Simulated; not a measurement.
## 6 guesses for Sn5As3 and where they end

Method: DFT PBE, scalar-relativistic, plane waves, PAW. All cells share a 420 eV cutoff and Γ-centred k meshes spaced about 0.3 Å⁻¹ or finer (0.25 for metals, 2π included). No spin polarisation in the final relaxations.

Each guess was relaxed in cell and atoms at zero pressure, within the symmetry of its start. These are static total energies at zero pressure. Coordination counts As atoms around Sn (those within 1.25 times the shortest such distance or 1.15 times the sum of covalent radii; the shortest distance is added where it is long for a bond; a slash parts the counts of unlike sites).

```
guess                            made from  start group  V start (Å³/atom)  end group  V end (Å³/atom)                        coordination at the end  gap on mesh (eV)  E over the lowest end (meV/atom)
    1                          Yb3Si5 type        P-62m               31.7      P-62m             25.9                              Sn 4/6 from 3.2 Å                 0                               143
    2  a cell proposed by chemical analogy        Pm-3m               25.2      Pm-3m             25.7                           Sn 4/6/12 from 4.2 Å                 0                                 0
    3  a cell proposed by chemical analogy     P6_3/mcm               25.2          ?                ?                                              ?                 ?                                 ?
    4                          Ti3Pd5 type       P4/mmm               27.9     P4/mmm             24.8                 Sn 4/4 from 3.1 Å/8 from 3.2 Å                 0                                86
    5                          Ti3Al5 type         Pmmm               27.7       Pmmm             25.1  Sn 4/4 from 3.2 Å/6 from 3.1 Å/4+4 from 3.1 Å                 0                               130
    6                          Zn5Pd3 type       P4/mmm               25.2     P4/mmm             24.9               Sn 2 from 3.5 Å/4/4+4 from 3.1 Å                 0                               108
```

Guess 3 as it starts:

```cif
data_structure
_symmetry_space_group_name_H-M 'P6_3/mcm'
_symmetry_Int_Tables_number 193
_cell_length_a 8.7300
_cell_length_b 8.7300
_cell_length_c 6.1100
_cell_angle_alpha 90.000
_cell_angle_beta 90.000
_cell_angle_gamma 120.000
_cell_volume 403.27
loop_
_atom_site_label
_atom_site_type_symbol
_atom_site_symmetry_multiplicity
_atom_site_Wyckoff_symbol
_atom_site_fract_x
_atom_site_fract_y
_atom_site_fract_z
_atom_site_occupancy
Sn1 Sn 6 g 0.23600 0.00000 0.25000 1
Sn2 Sn 4 d 0.33333 0.66667 0.00000 1
As1 As 6 g 0.40100 0.40100 0.25000 1
```

Question: Fill in the missing row: what does this guess relax into, and where does it rank?

Answer: It ends in space group P6_3/mcm (No. 193), with a = 8.946 Å, c = 6.266 Å, 27.1 Å³/atom and no gap. It lies 94 meV/atom over the lowest end, within the noise of guess 4 and below guess 6. Counting As atoms around Sn, this end has Sn 5/6 from 3.3 Å and the lowest (guess 2) has Sn 4/6/12 from 4.2 Å.

```cif
data_structure
_symmetry_space_group_name_H-M 'P 1'
_symmetry_Int_Tables_number 1
_cell_length_a 8.9456
_cell_length_b 8.9456
_cell_length_c 6.2660
_cell_angle_alpha 90.000
_cell_angle_beta 90.000
_cell_angle_gamma 120.000
_cell_volume 434.25
loop_
_atom_site_label
_atom_site_type_symbol
_atom_site_fract_x
_atom_site_fract_y
_atom_site_fract_z
_atom_site_occupancy
Sn1 Sn 0.30806 0.00000 0.25000 1
Sn2 Sn 0.00000 0.30806 0.25000 1
Sn3 Sn 0.69194 0.69194 0.25000 1
Sn4 Sn 0.33333 0.66667 0.00000 1
Sn5 Sn 0.33333 0.66667 0.50000 1
Sn6 Sn 0.30806 0.30806 0.75000 1
Sn7 Sn 0.69194 0.00000 0.75000 1
Sn8 Sn 0.00000 0.69194 0.75000 1
Sn9 Sn 0.66667 0.33333 0.50000 1
Sn10 Sn 0.66667 0.33333 0.00000 1
As1 As 0.36166 0.36166 0.25000 1
As2 As 0.00000 0.63834 0.25000 1
As3 As 0.63834 0.00000 0.25000 1
As4 As 0.00000 0.36166 0.75000 1
As5 As 0.36166 0.00000 0.75000 1
As6 As 0.63834 0.63834 0.75000 1
```

Energies over the elements count from the elements' standard structures at the same level, with no fitted energy shifts. The references include grey tin.

Question: Is the lowest end bound against the elements?

Answer: Too close to call: its formation energy is +0.01 eV/atom. The formation energy is too near zero to say whether this cell lies below the elements.

The k mesh leaves some 4 meV/atom of noise in the energy of each metallic cell. Weakly bound directions are ill-defined at this level, which has no dispersion term (P4/mmm at 24.8 Å³/atom), and this can change margins and order among such cells. In Pm-3m, P4/mmm at 24.8 Å³/atom, P4/mmm at 24.9 Å³/atom, Pmmm, P-62m an odd number of electrons in the primitive cell allows no gap without spin; a larger cell or a magnetic state could open one. A magnetic state wasn't ruled out in cells without spin, among them Pm-3m, P4/mmm at 24.8 Å³/atom, P4/mmm at 24.9 Å³/atom, Pmmm, P-62m. The reference form of As is held partly by dispersion forces, which this level lacks. Cells relaxed within their symmetry can be saddle points; a later kick test found a lower structure for Sn5As3 Pm-3m. A lower structure may well exist outside this small set. Some types were kept out of the candidates beforehand, so the set may lack a known form.

Timing: 12 of the runs behind this (PBE cell relaxation; inputs of 8 to 16 atoms) needed 11 s to 9.2 min of wall time each (median 67 s), on one thread of Intel Xeon 6975P-C (Granite Rapids). Launch command: `dft run input.yaml --threads 1 --pin off --max-ram 2560MiB --backend cpu --events-out ev --progress --plain --runs-dir out`. The hosts were shared, and the program was a development build.
